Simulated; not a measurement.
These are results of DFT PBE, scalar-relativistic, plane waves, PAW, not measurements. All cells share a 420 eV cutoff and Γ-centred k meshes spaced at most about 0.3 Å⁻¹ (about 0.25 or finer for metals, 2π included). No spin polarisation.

These are static total energies at zero pressure.

Compare these two cells of Sn3O2, each relaxed at this level.

A.

```cif
data_structure
_symmetry_space_group_name_H-M 'P-4m2'
_symmetry_Int_Tables_number 115
_cell_length_a 3.7491
_cell_length_b 3.7491
_cell_length_c 7.9395
_cell_angle_alpha 90.000
_cell_angle_beta 90.000
_cell_angle_gamma 90.000
_cell_volume 111.59
loop_
_atom_site_label
_atom_site_type_symbol
_atom_site_symmetry_multiplicity
_atom_site_Wyckoff_symbol
_atom_site_fract_x
_atom_site_fract_y
_atom_site_fract_z
_atom_site_occupancy
Sn1 Sn 2 g 0.50000 0.00000 0.84793 1
Sn2 Sn 1 d 0.00000 0.00000 0.50000 1
O1 O 1 a 0.00000 0.00000 0.00000 1
O2 O 1 b 0.50000 0.50000 0.00000 1
```

B.

```cif
data_structure
_symmetry_space_group_name_H-M 'I4/mmm'
_symmetry_Int_Tables_number 139
_cell_length_a 3.7498
_cell_length_b 3.7498
_cell_length_c 13.5788
_cell_angle_alpha 90.000
_cell_angle_beta 90.000
_cell_angle_gamma 90.000
_cell_volume 190.93
loop_
_atom_site_label
_atom_site_type_symbol
_atom_site_symmetry_multiplicity
_atom_site_Wyckoff_symbol
_atom_site_fract_x
_atom_site_fract_y
_atom_site_fract_z
_atom_site_occupancy
Sn1 Sn 4 e 0.50000 0.50000 0.16042 1
Sn2 Sn 2 a 0.00000 0.00000 0.00000 1
O1 O 4 d 0.50000 0.00000 0.25000 1
```

Problem. Which would you expect to be lower, and how large is the difference?

Solution. B is lower, by 25 meV/atom. A has space group P-4m2 (No. 115), 22.3 Å³/atom and no gap on its mesh; B has space group I4/mmm (No. 139), 19.1 Å³/atom and no gap. Counting O atoms around Sn (those within 1.25 times the shortest such distance or 1.15 times the sum of covalent radii; a plus sign parts nearer from farther groups; the shortest distance is added where it is long for a bond; a slash parts the counts of unlike sites), A has Sn 4/2+8 from 4.0 Å and B has Sn 4/8 from 3.9 Å. The denser one is the lower, and pressure would at first widen the difference. In A, around Sn on a site of symmetry 2mm lie 4 O at 2.23 Å and 2 Sn at 3.34 Å; around Sn on a site of symmetry -4m2 lie 4 Sn at 3.34 Å, 4 Sn at 3.75 Å and 2 O at 3.97 Å; O on its first site is surrounded by 4 Sn at 2.23 Å, 4 O at 2.65 Å, 4 O at 3.75 Å and 2 Sn at 3.97 Å; 1 more site not described. In B, Sn on a site of symmetry 4mm has 4 O at 2.23 Å and 8 Sn at 3.43–3.60 Å; around Sn on a site of symmetry 4/mmm lie 8 Sn at 3.43 Å, 4 Sn at 3.75 Å and 8 O at 3.88 Å; around O lie 4 Sn at 2.23 Å, 4 O at 2.65 Å, 4 O at 3.75 Å and 4 Sn at 3.88 Å. Both come from invented guesses. The lowest form computed isn't among them: it has space group P4/nmm (No. 129), 21.2 Å³/atom and lies 98 meV/atom below the best shown.

For metals, differences of a few meV/atom aren't resolved. Cells relaxed within their symmetry can be saddle points. Some structure types and database cells were kept out of the candidates from the start, so a known form may be missing.
